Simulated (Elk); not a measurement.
## A metal with nuclear charge 75.99 (Re–Os)

Fractional nuclear charges stand for the mean of neighbouring elements (the virtual-crystal approximation); no such atom exists.

Elk 11.2.3 (with local patches), all-electron APW+lo, PBEsol, scalar-relativistic bands, R·Kmax = 7.5, lmax = 8, energies extrapolated to zero smearing, Fermi–Dirac smearing of 0.054 eV, spheres of 2.38 bohr, meshes bcc 18×18×18, fcc 17×17×17, hcp 16×16×9; all structures at 14.29 Å³/atom, hcp at c/a = 1.62. For eight real non-magnetic metals such differences agreed with a second LAPW code within 2 meV/atom on the same meshes, but the meshes themselves leave up to 10 meV/atom. N(EF) comes from the interpolated density of states. The volume was set, not relaxed.

(1) Which structure is lowest at this volume?

## Answers

(1) hcp, 137 meV/atom below fcc:

| structure | E − E(bcc, no spin) (meV/atom) | N(EF), interpolated DOS (states/eV/atom) |
| --- | --- | --- |
| bcc | 0.0 | 1.30 |
| fcc | -755.3 | 0.80 |
| hcp | -891.9 | 0.63 |

Timing: 3 timed runs behind this took 46 s to 1.9 min of wall time each, on one thread of Arm Neoverse N1. Launch command: `OMP_NUM_THREADS=1 elk`. The hosts were shared, so the times are rough.
